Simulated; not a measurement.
Method: DFT PBE, scalar-relativistic, plane waves, PAW. All cells share a 420 eV cutoff and Γ-centred k meshes spaced at most about 0.3 Å⁻¹ (about 0.25 or finer for metals, 2π included). No spin polarisation.

Each guess is relaxed in cell and atoms at zero pressure, on a coarse mesh first where it starts far from rest and then on a converged one. The steps can't lower the symmetry of the start, but it can rise. Energies are static (0 K, no zero-point motion).

Two unrelaxed guesses for Al₂BP₃:

Guess 1.

```xyz
6
Lattice="3.6010 0.0000 0.0000 -1.8005 3.1186 0.0000 0.0000 0.0000 8.8207" Properties=species:S:1:pos:R:3 pbc="T T T"
Al    0.0000    2.0791    5.8805
Al    1.8005    1.0395    2.9402
B     0.0000    0.0000    0.0000
P     0.0000    2.0791    8.0857
P     1.8005    1.0395    5.1454
P     0.0000    0.0000    2.2052
```

Guess 2.

```xyz
6
Lattice="5.8693 0.0000 0.0000 -2.9347 5.0830 0.0000 0.0000 0.0000 3.2390" Properties=species:S:1:pos:R:3 pbc="T T T"
Al    0.0000    3.3887    0.0000
Al    2.9347    1.6943    0.0000
B     0.0000    0.0000    0.0000
P     2.9347    0.0000    1.6195
P     1.4673    2.5415    1.6195
P    -1.4673    2.5415    1.6195
```

Question: Which guess leads to the lower structure, and by how much?

Answer: Guess 1 ends lower, by 1.24 eV/atom. Guess 1: P3m1 at 16.5 Å³/atom → P3m1 at 17.8 Å³/atom; Guess 2: P6/mmm at 16.1 Å³/atom → P6/mmm at 17.6 Å³/atom. The shortest distance is 1.98 Å (B–P) in the end of guess 1 and 2.47 Å (Al–P) in the end of guess 2. End of guess 1. Conventional cell: a = 3.669 Å, c = 9.180 Å. Around Al on its first site lie 4 P at 2.31–2.38 Å; B has 1 P at 1.98 Å and 3 P at 2.21 Å; around P on its first site lie 3 B at 2.21 Å and 1 Al at 2.38 Å; 3 more sites not described. End of guess 2. Conventional cell: a = 5.809 Å, c = 3.621 Å. Al has 6 P at 2.47 Å, 3 Al at 3.35 Å and 3 B at 3.35 Å; B is surrounded by 6 Al at 3.35 Å, 12 P at 3.42 Å and 2 B at 3.62 Å (long contacts); around P lie 4 Al at 2.47 Å, 4 P at 2.90 Å and 4 B at 3.42 Å.

Ends held by symmetry can be saddle points. Neither end is the lowest form computed: that has Al and B ordered on zinc blende sites, space group I-4m2 (No. 119) and lies 27 meV/atom below the better end. Some candidate types were left out of the draw beforehand, so a known form may be missing.
